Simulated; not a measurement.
SrTe in the CsCl-type structure, relaxed with r2SCAN, was run in a plane-wave code under altered settings. All numbers are computed, without spin polarisation but where a row says otherwise.

```yaml
crystal:
  lattice:
    - [4.07897, 0.00000, 0.00000]
    - [0.00000, 4.07897, 0.00000]
    - [0.00000, 0.00000, 4.07897]
  atoms:
    - { symbol: Sr, position: [0.00000, 0.00000, 0.00000] }
    - { symbol: Te, position: [0.50000, 0.50000, 0.50000] }
```

The base run's other keys:
```yaml
kpoints:
  mp_grid: { grid: [4, 4, 4] }
hamiltonian:
  xc: hse06
scf:
  occupations: { method: fixed }
  n_extra_bands: 4
```

It takes 15 iterations with 1357 plane waves at 420 eV and 10 k points, and leaves a mean stress of -0.09 GPa. The gap over this mesh is 1.082 eV. It ran on 4 threads of Arm Neoverse N1, with other jobs on the host.

Outcomes, with energy and stress as changes against the base:

| setting | outcome | ΔF (meV/atom) | Δ mean stress (GPa) | gap on the mesh (eV) | iterations | wall time |
| --- | --- | --- | --- | --- | --- | --- |
| PBE hybrid, exx coeff 0.15, omega 0.5 1/Å | converged | – | +0.3 | 0.607 | 12 | 13 s |
| PBE hybrid, exx coeff 0.3, omega 0.1 1/Å | converged | – | -0.2 | 1.556 | 14 | 13 s |
| PBE hybrid, exx coeff 0.5, omega 0.2078 1/Å | converged | – | -0.5 | 1.764 | 18 | 16 s |
| PBE hybrid, exx coeff 0.75, omega 0.2078 1/Å | converged | – | -1.0 | 2.485 | 20 | 16 s |
| PBE hybrid, exx coeff 1.5, omega 0.3 1/Å | refused | – | – | – | – | 0.04 s |
| kpoints.mp_grid.shift: [0.5, 0.5, 0.5] | converged | -59 | -0.5 | 3.110 | 13 | 12 s |

A dash marks a value that wasn't obtained or can't be compared. Stress is positive in compression. The base took 13 s.

- PBE hybrid, exx coeff 0.15, omega 0.5 1/Å. That is 15 % exact exchange, screened with ω = 0.5 1/Å, against HSE06's 25 % screened at 0.208 1/Å. The mean stress moves by +0.3 GPa and the gap on the mesh by -0.475 eV (to 0.607). Totals of different functionals aren't comparable.
- PBE hybrid, exx coeff 0.5, omega 0.2078 1/Å. That is 50 % exact exchange, screened with ω = 0.2078 1/Å, against HSE06's 25 % screened at 0.208 1/Å. The mean stress moves by -0.5 GPa and the gap on the mesh by +0.682 eV (to 1.764). Totals of different functionals aren't comparable.
- PBE hybrid, exx coeff 0.75, omega 0.2078 1/Å. That is 75 % exact exchange, screened with ω = 0.2078 1/Å, against HSE06's 25 % screened at 0.208 1/Å. The mean stress moves by -1.0 GPa and the gap on the mesh by +1.403 eV (to 2.485). Totals of different functionals aren't comparable.
- PBE hybrid, exx coeff 1.5, omega 0.3 1/Å. The program doesn't start. Error: invalid value for `hamiltonian.xc.exx.coeff`: must be finite and in (0, 1]; got 1.5
- kpoints.mp_grid.shift: [0.5, 0.5, 0.5]. The free energy moves by -59 meV an atom, the mean stress by -0.5 GPa and the gap on the mesh by +2.028 eV (to 3.110). The gap changes mostly because other points are sampled; a mesh that misses a band edge overestimates it.

No spin-orbit coupling is included; it can move band edges with weight on the heavy atoms by tenths of an eV.

The program warns that its thresholds are loose for a hybrid's stress.

The meshes of the hybrids are coarse, so their gaps aren't converged to the digits shown.
